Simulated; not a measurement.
Level of theory: DFT PBE, scalar-relativistic, plane waves, PAW, and for the lanthanide a 4f-in-core norm-conserving potential. Settings: cutoff 630 eV, Γ-centred meshes spaced at most about 0.3 Å⁻¹, and about 0.25 Å⁻¹ or finer for metals (2π included), Gaussian smearing. Cells run with spin keep no moment; the others have no spin polarisation.

Each guess is relaxed in cell and atoms at zero pressure, on a coarse mesh first where it starts far from rest and then on a converged one. The steps can't lower the symmetry of the start, but it can rise. Energies are static (0 K, no zero-point motion).

Two unrelaxed guesses for DyPdBr3:

A.

```xyz
5
Lattice="5.2379 0.0000 0.0000 0.0000 5.2379 0.0000 0.0000 0.0000 5.2379" Properties=species:S:1:pos:R:3 pbc="T T T"
Dy    0.0000    0.0000    0.0000
Pd    2.6189    2.6189    2.6189
Br    2.6189    2.6189    0.0000
Br    0.0000    2.6189    2.6189
Br    2.6189    0.0000    2.6189
```

B.

```xyz
5
Lattice="5.0532 0.0000 0.0000 0.0000 5.0532 0.0000 0.0000 0.0000 5.0532" Properties=species:S:1:pos:R:3 pbc="T T T"
Dy    2.5266    2.5266    2.5266
Pd    0.0000    0.0000    0.0000
Br    0.0000    2.5266    2.5266
Br    2.5266    0.0000    2.5266
Br    2.5266    2.5266    0.0000
```

Question: Do they relax into the same structure? If not, which is lower?

Answer: No. B ends lower, by 0.41 eV/atom. A: Pm-3m at 28.7 Å³/atom → Pm-3m (cubic perovskite type) at 27.3 Å³/atom; B: Pm-3m at 25.8 Å³/atom → Pm-3m (cubic perovskite type) at 34.0 Å³/atom. Counting Br atoms around Dy and Pd (those within 1.25 times the shortest such distance or 1.15 times the sum of covalent radii, 1.27 where that leaves under three; the shortest distance is added where it exceeds 1.18 times the sum of covalent radii), the end of A has Dy 12, Pd 6 and the end of B has Dy 6, Pd 12 from 3.9 Å. End of A. Conventional cell: a = 5.150 Å. Dy has 12 Br at 3.64 Å; Pd has 6 Br at 2.57 Å; Br is surrounded by 2 Pd at 2.57 Å, 4 Dy at 3.64 Å and 8 Br at 3.64 Å. End of B. Conventional cell: a = 5.538 Å. Dy has 6 Br at 2.77 Å; Pd is surrounded by 12 Br at 3.92 Å (long against the sum of covalent radii); Br has 2 Dy at 2.77 Å, 4 Pd at 3.92 Å and 8 Br at 3.92 Å.

Ends held by symmetry can be saddle points. Neither end is the lowest form computed: that has space group P4/mmm (No. 123) and lies 213 meV/atom below the better end. A magnetic state wasn't ruled out in cells without spin, among them Pm-3m at 34.0 Å³/atom. Some candidate types were left out of the draw beforehand, so a known form may be missing.

The lanthanide is trivalent by construction, without f bands, f moments or other valences.
